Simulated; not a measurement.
**A sheet of TaO2 under strain**

A free-standing layer, 3 atoms in a cell of 3.029 × 3.029 Å at 120° (1T type), 2.25 Å between its outer nuclei, built from a prototype, its stability not tested in these runs. The program: PBE+D3(BJ), PAW, 420 eV, 15×15×1 mesh. It is strained by x per cent equally along both axes, atoms relaxed; y is the tensile stress along x per length. The small cell can't ripple, as a free sheet would under compression.

| x (%) | y (N/m) | vacuum level over E_F (eV) |
| --- | --- | --- |
| -4.0 | -9.42 | 5.62 |
| -2.0 | -4.21 | 5.36 |
| 0.0 | 0.00 | 5.12 |
| 2.0 | 3.28 | 4.90 |
| 4.0 | 5.81 | 4.67 |
| 7.0 | ? | ? |

Problem. Fit y = c1 x + c2 x² to the other rows, give the stiffness, and predict the missing row.

Solution. Least squares on the rows shown. y = 1.897 x − 0.1130 x². The stiffness C11 + C12 is 100 c1 = 190 N/m. At x = 7.0 the fit asked for gives 7.74 N/m. The run gave 8.02 N/m, so the fit is 0.28 N/m too low, 1.6 % of the span of the series, against an rms of 0.04 N/m on the fitted rows. The row lies outside the fitted range. With a term in x³ added, a fit to the same known rows predicts 8.39 N/m, which misses by about as much or more on the other side: the known rows don't fix the higher terms.

In the withheld run the vacuum level lies 4.30 eV over E_F. Spin polarisation was left out, and a magnetic state may lie lower. Spin–orbit coupling is left out, which can shift energies with elements as heavy as these.

Wall times with 3 atoms in the input, where recorded: PBE+D3(BJ) relaxation (5 runs), 29 to 42 s each on one thread (processor not recorded); PBE+D3(BJ) cell relaxation, 72 s on one thread of Intel Xeon Platinum 8259CL (Skylake/Cascade Lake). The times give a sense of scale, and aren't a controlled comparison. Some hosts were shared, and the program was a development build.
